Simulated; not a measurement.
Li2O in the antifluorite structure, relaxed with r2SCAN. The symmetry is Fm-3m (No. 225, cubic); a = 4.573 Å in the conventional setting, 7.97 Å³ an atom. O has 8 Li at 1.98 Å; Li has 4 O at 1.98 Å.

The axes x, y and z are those of this cell:
```
CELL_PARAMETERS angstrom
0.00000 2.28637 2.28637
2.28637 0.00000 2.28637
2.28637 2.28637 0.00000
ATOMIC_POSITIONS crystal
O 0.00000 0.00000 0.00000
Li 0.25000 0.25000 0.25000
Li 0.75000 0.75000 0.75000
```

Unstrained: The PBE gap is indirect, 5.050 eV (Γ to X), below the direct gap of 5.493 eV at Γ. r2SCAN gives an indirect gap of 5.767 eV, from Γ to X; the least direct gap is 6.204 eV at Γ. HSE06 gives an indirect gap of 6.654 eV, from Γ to X; the least direct gap is 7.161 eV at Γ. Meshes: PBE 10×10×10, r2SCAN 10×10×10, HSE06 6×6×6. Strains are changes of length per length. After each strain the atoms were relaxed again with r2SCAN within the symmetry that the strain leaves, so tilts or polar shifts that break it weren't tested; points keep the names that they have in the unstrained zone. The values are computed, spin-unpolarised, and not measurements.

Question: For epitaxial +3.93 % in the plane normal to [111], how far does the free direction move, and what happens to the gap?

Answer: The normal strain at zero normal stress is -1.84 %, 0.47 of the in-plane strain with the sign turned. PBE: the gap goes from 5.050 to 4.851 eV (-0.199 eV); with r2SCAN the top three valence levels at Γ, degenerate before, become 1+2 from the top over 118 meV. r2SCAN: the gap goes from 5.767 to 5.555 eV (-0.212 eV). HSE06: the gap goes from 6.654 to 6.451 eV (-0.203 eV).

Question: One strain changed the r2SCAN stress by xx -2.78, yy -2.78, zz -2.78, xy -1.28, xz -1.28, yz -1.28 GPa (compression positive) and the gap by -0.098 eV (PBE), -0.106 eV (r2SCAN), -0.107 eV (HSE06). Which kind of strain was it, and roughly how large?

Answer: Uniaxial +3.65 % along [111], other directions held. The pattern of the stress gives the kind; the size needs the stiffness, so it is an estimate.

Question: Estimate what uniaxial -1.07 % along x, other directions held does to the gap.

Answer: PBE: the gap goes from 5.050 to 5.027 eV (-0.023 eV); with r2SCAN the top three valence levels at Γ, degenerate before, become 1+2 from the top over 33 meV. r2SCAN: the gap goes from 5.767 to 5.745 eV (-0.022 eV). HSE06: the gap goes from 6.654 to 6.634 eV (-0.020 eV). The r2SCAN energy rises by 0.6 meV an atom.

The meshes of the hybrids are coarse, so their gaps aren't converged to the digits shown.

The splittings at Γ are without spin-orbit coupling, which regroups them where it is of like size or larger.

Wall times with 3 atoms in the input: PBE single point (4 runs), 0.5 to 1.1 s each; r2SCAN single point (4 runs), 1 to 2.1 s each; HSE06 single point (4 runs), 8.4 to 34 s each. They ran on 2 to 4 threads (processor not recorded). This isn't a like-for-like benchmark. The program was a development build.
